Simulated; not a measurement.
Method: DFT PBE, scalar-relativistic, plane waves, PAW. All cells share a 420 eV cutoff and Γ-centred k meshes spaced at most about 0.3 Å⁻¹ (about 0.25 or finer for metals, 2π included). No spin polarisation.

Temperature and zero-point effects are left out.

Compare these two cells of Zn3SnO3, each relaxed at this level.

A.

```yaml
crystal:
  lattice:
    - [3.34026, 0.00000, 0.00000]
    - [-1.67013, 2.89275, 0.00000]
    - [0.00000, 0.00000, 10.82605]
  atoms:
    - { symbol: Zn, position: [0.66667, 0.33333, 0.48556] }
    - { symbol: Zn, position: [0.33333, 0.66667, 0.24457] }
    - { symbol: Zn, position: [0.00000, 0.00000, 0.00317] }
    - { symbol: Sn, position: [0.33333, 0.66667, 0.78351] }
    - { symbol: O, position: [0.66667, 0.33333, 0.67149] }
    - { symbol: O, position: [0.33333, 0.66667, 0.43019] }
    - { symbol: O, position: [0.00000, 0.00000, 0.18849] }
```

B.

```yaml
crystal:
  lattice:
    - [1.63792, 0.94565, 11.06895]
    - [-1.63792, 0.94565, 11.06895]
    - [0.00000, -1.89130, 11.06895]
  atoms:
    - { symbol: Zn, position: [0.66620, 0.66620, 0.66620] }
    - { symbol: Zn, position: [0.25301, 0.25301, 0.25301] }
    - { symbol: Zn, position: [0.50569, 0.50569, 0.50569] }
    - { symbol: Sn, position: [0.42043, 0.42043, 0.42043] }
    - { symbol: O, position: [0.35274, 0.35274, 0.35274] }
    - { symbol: O, position: [0.60603, 0.60603, 0.60603] }
    - { symbol: O, position: [0.19238, 0.19238, 0.19238] }
```

**Question.** Which is lower in energy, and by how much?

**Answer.** B is lower, by 95 meV/atom. A has space group P3m1 (No. 156), 14.9 Å³/atom and no gap on its mesh; B has space group R3m (No. 160), 14.7 Å³/atom and no gap. Counting O atoms around Sn and Zn (those within 1.25 times the shortest such distance or 1.15 times the sum of covalent radii, 1.27 where that leaves under three; a slash parts the counts of unlike sites), A has Zn 1/4, Sn 3 and B has Zn 3/4, Sn 1. In A, around Zn on its first site lie 4 O at 2.01–2.02 Å; Sn has 3 O at 2.28 Å; O on its first site has 1 Zn at 2.01 Å and 3 Sn at 2.28 Å; 4 more sites not described. In B, Zn on its first site has 4 O at 2.00 Å; Sn is surrounded by 1 O at 2.25 Å and 1 Zn at 2.83 Å; O on its first site is surrounded by 3 Zn at 2.00 Å and 1 Sn at 2.25 Å; 4 more sites not described. Origin: A, invented; B, invented, then shaken at random and relaxed again.

Cells relaxed within their symmetry can be saddle points.
